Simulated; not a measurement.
**Competing defect configurations in rocksalt LiF, charge +1**

Calculated with an electronic-structure code (density functional theory, PAW, plane waves); no spin–orbit coupling unless a column names it. Supercell F32Li33, charge +1, a = 8.015 Å, b = 8.015 Å, c = 8.015 Å, α = 90.00°, β = 90.00°, γ = 90.00°, the single k point (¼, ¼, ¼) without its symmetry partners. All starts hold the same atoms, so total energies compare directly. Each was relaxed with PBEsol in a fixed cell; other functionals are single points on PBEsol atoms.

Starts (places in fractions of the cell):
- start 1: an added Li started as a split pair with a Li atom at (0.500, 0.500, 0.500)
- start 2: Li started in the widest void at (0.125, 0.375, 0.375)
- start 3: Li started at a second open point at (0.375, 0.375, 0.375)
- start 4: Li started midway between two neighbours at (0.375, 0.500, 0.500)
- start 5: Li started on a F site and F started in the widest void, 3.32 Å apart on the ideal sites at (0.250, 0.500, 0.500; 0.125, 0.125, 0.375)
- start 6: an added Li started as a split pair with a F atom at (0.250, 0.500, 0.500)

Which start is likely to end lowest, and by about how much?

PBEsol: start 1, start 2, start 3, start 4, start 6 (one structure), by 3.35 eV over the next; HSE06: start 1, start 2, start 3, start 4, start 6 (one structure), by 3.45 eV over the next.

| start | PBEsol energy above the lowest (eV) | HSE06 energy above the lowest (eV) | moment (μB; PBEsol, HSE06) | nearest atoms at the end (Å) |
| --- | --- | --- | --- | --- |
| start 1 | 0.00 | 0.00 | 0 (no spin) | F 1.83, F 1.83, F 1.83, Li 2.13 |
| start 2 | 0.00 | 0.00 | 0 (no spin) | F 1.73, F 1.74, F 1.74, F 1.74 |
| start 3 | 0.00 | 0.00 | 0 (no spin) | F 1.73, F 1.73, F 1.73, F 1.73 |
| start 4 | 0.00 | 0.00 | 0 (no spin) | F 1.82, F 1.82, F 1.82, Li 2.13 |
| start 5 | 3.35 | 3.45 | 0 (no spin) | F 1.80, F 1.85, F 1.87, F 1.87 |
| start 6 | 0.00 | 0.00 | 0 (no spin) | F 1.73, F 1.73, F 1.74, F 1.74 |

The functionals agree on the lowest. By HSE06 the Boltzmann weight of the second against the lowest is about 4e-18 at 1000 K, before site counts and vibrations. In start 4, start 5 an atom moved over 1.2 Å, so the end is another structure than the start's name says.

Nearest atoms count from the first placed atom, else from the first vacant site. Each end is a point of small forces, not tested as a minimum, and a lower structure may exist that no start reached.

Wall-clock times with 65 atoms in the input: PBEsol relaxation (6 runs), 4 to 20 s each; HSE06 single point (6 runs), 9.7 to 11 s each. They ran on one NVIDIA GB300 GPU, with 8 threads of Arm Neoverse V2. Launch command: `dft run in.yaml --threads 8 --pin off --max-ram 118750MiB --runs-dir r --events-out ev --progress --plain --backend cuda --devices 0,`. This isn't a like-for-like benchmark. The hosts were shared with other jobs. The program was a development build.
